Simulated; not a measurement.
**Relaxing Be₃Te₄Ir**

These are results of DFT PBE, scalar-relativistic, plane waves, PAW, not measurements. Cutoff 420 eV, Γ-centred k mesh, Gaussian smearing, no spin polarisation in the final step.

The start puts Be₃Te₄Ir on the sites of a reported VCu3S4 cell (P-43m, No. 215), with Ir in place of V, Be in place of Cu, Te in place of S, at a guessed volume.

```xyz
8
Lattice="5.7769 0.0000 0.0000 0.0000 5.7769 0.0000 0.0000 0.0000 5.7769" Properties=species:S:1:pos:R:3 pbc="T T T"
Be    2.8885    0.0000    0.0000
Be    0.0000    2.8885    0.0000
Be    0.0000    0.0000    2.8885
Te    1.3576    1.3576    1.3576
Te    1.3576    4.4193    4.4193
Te    4.4193    4.4193    1.3576
Te    4.4193    1.3576    4.4193
Ir    0.0000    0.0000    0.0000
```

Cell and atoms relax at zero pressure; the relaxation can't lower the symmetry of the start. After a coarse first stage the cell is made exact in the group found at 0.06 Å.

Energies over the elements count from the elements' standard structures at the same level, with no empirical corrections.

Q: Which crystal results?

A: It keeps P-43m (No. 215). Conventional cell: a = 5.570 Å. Be is coordinated by 4 Te at 2.50 Å and 2 Ir at 2.78 Å; Te is coordinated by 3 Be at 2.50 Å and 1 Ir at 2.65 Å; Ir is coordinated by 4 Te at 2.65 Å and 6 Be at 2.78 Å.

```xyz
8
Lattice="5.5696 0.0000 0.0000 0.0000 5.5696 0.0000 0.0000 0.0000 5.5696" Properties=species:S:1:pos:R:3 pbc="T T T"
Be    2.7848    0.0000    0.0000
Be    0.0000    2.7848    0.0000
Be    0.0000    0.0000    2.7848
Te    1.5294    1.5294    1.5294
Te    1.5294    4.0402    4.0402
Te    4.0402    4.0402    1.5294
Te    4.0402    1.5294    4.0402
Ir    0.0000    0.0000    0.0000
```

Q: What are its volume, energy, density and gap?

A: The volume per atom is 21.60 Å³, the density is 7.01 g/cm³ and the energy over the elements is 0.01 eV/atom. The gap on the 8×8×8 mesh is 0 eV (a metal).

The final run used a 8×8×8 mesh on its 8-atom cell and 0.10 eV smearing. For metals, differences of a few meV/atom aren't resolved. Spin–orbit coupling is left out. A structure relaxed within its symmetry needn't be a true minimum.

Cost: 3 runs of about 5.9 core-minutes in all, on Arm Neoverse N1 (shared hosts).